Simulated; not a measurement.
## Ga₂AsP (P-4m2) at 2 levels of theory

One geometry, relaxed with PBE; plane waves with PAW potentials, scalar-relativistic. No spin polarisation. Gaps are the least over mesh and band path; pressure is positive in compression.

```xyz
4
Lattice="3.9760 0.0000 0.0000 0.0000 3.9760 0.0000 0.0000 0.0000 5.6255" Properties=species:S:1:pos:R:3 pbc="T T T"
Ga    1.9880    0.0000    4.1682
Ga    0.0000    1.9880    1.4573
P     0.0000    0.0000    2.8127
As    1.9880    1.9880    0.0000
```

| level | cutoff (eV) | k mesh | gap (eV) | pressure (GPa) |
| --- | --- | --- | --- | --- |
| PBE | 420 | 8×8×6 | 0.81 | 0.0 |

Question: What comes out on the same cell with LDA?

Answer:
```csv
level,cutoff (eV),k mesh,gap (eV),pressure (GPa)
LDA,420,8×8×6,0.59,-4.8
```

It was reached by relaxing an invented guess, and it needn't be the stable form of this composition.

Timing: 3 of the runs behind this (inputs of 4 atoms) took 74 s to 3.2 min of wall time each, on one thread of AMD EPYC 7R43 (Zen 3). The hosts were shared, and the program was a development build.
